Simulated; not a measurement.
Level of theory: DFT PBE, scalar-relativistic, plane waves, PAW. All cells share a 420 eV cutoff and Γ-centred k meshes spaced about 0.3 Å⁻¹ or finer (0.25 for metals, 2π included). No spin polarisation in the final relaxations.

Each of these unrelaxed guesses is relaxed in cell and atoms within its symmetry. A guess keeps its type if space group and coordination stay and the shape of the cell changes little (axis ratios within about 15 %, angles within 6°); the volume may change.

1. GaSb3

```
Ga Sb
1.0
     4.20000    0.00000    0.00000
    -2.10000    3.63731    0.00000
     0.00000    0.00000    7.20000
Ga Sb
1 3
Direct
  0.33333 0.66667 0.13100
  0.00000 0.00000 0.00000
  0.33333 0.66667 0.50300
  0.66667 0.33333 0.69700
```

2. Si4B

```
Si B
1.0
    -1.68289    2.78257    3.21471
     1.68289   -2.78257    3.21471
     1.68289    2.78257   -3.21471
Si B
4 1
Direct
  0.84920 0.65590 0.19330
  0.15080 0.34410 0.80670
  0.53740 0.34410 0.19330
  0.46260 0.65590 0.80670
  0.00000 0.00000 0.00000
```

3. B6C

```
B C
1.0
     3.64680    0.00000    0.00000
     0.00000    3.64680    0.00000
     0.00000    0.00000    5.44085
B C
6 1
Direct
  0.00000 0.50000 0.11893
  0.50000 0.00000 0.11893
  0.00000 0.50000 0.88107
  0.50000 0.00000 0.88107
  0.00000 0.00000 0.12405
  0.00000 0.00000 0.87595
  0.50000 0.50000 0.50000
```

4. GaSb3

```
Ga Sb
1.0
    -2.60048    2.60048    4.55272
     2.60048   -2.60048    4.55272
     2.60048    2.60048   -4.55272
Ga Sb
1 3
Cartesian
  0.0000 0.0000 4.5527
  0.0000 2.6005 0.0000
  2.6005 0.0000 0.0000
  0.0000 0.0000 0.0000
```

**Question.** Which guesses survive the relaxation?

**Answer.** Guess 1 keeps its type.

```
guess  kept  start group  end group  V start (Å³/atom)  V end  b/a and c/a, end over start  nearest neighbours start  nearest neighbours end
    1   yes         P3m1       P3m1               27.5   31.3                   1.00, 1.00              Ga 4, Sb 3/4            Ga 4, Sb 3/4
    2    no         Immm       Immm               12.0   17.2                   0.82, 1.15                B 12, Si 4               B 4, Si 1
    3    no       P4/mmm     P4/mmm               10.3    6.9                   1.00, 1.33                  B 1, C 8              B 4/5, C 8
    4    no       I4/mmm      Im-3m               30.8   27.5                            -                Ga 4, Sb 4              Ga 6, Sb 6
```

Neighbours count within 15 % of an atom's shortest distance; end groups are read at 0.02 Å (0.05 Å in metals).

Spin–orbit coupling, which can matter for Sb, is left out. A magnetic state wasn't ruled out in cells without spin, among them Si4B Immm. With atoms moved at random, Si4B Immm (by 47 meV/atom) and B6C P4/mmm (by 189 meV/atom) fell into a lower structure; GaSb3 P3m1 came back. Without a clear test, and held by symmetry: GaSb3 Im-3m.

In counts of neighbours, a slash parts the counts of unlike sites.

Time and hardware: 8 of the runs behind this (inputs of 4 to 7 atoms; 2 unconverged or failed) lasted 14 s to 2.1 min of wall time each (median 50 s), on one thread of Arm Neoverse N1 or Intel Xeon 6975P-C (Granite Rapids). Launch command: `dft run input.yaml --threads 1 --pin off --max-ram 2560MiB --backend cpu --events-out ev --progress --plain --runs-dir out`. The hosts were shared, so the times are rough. The program was a development build.
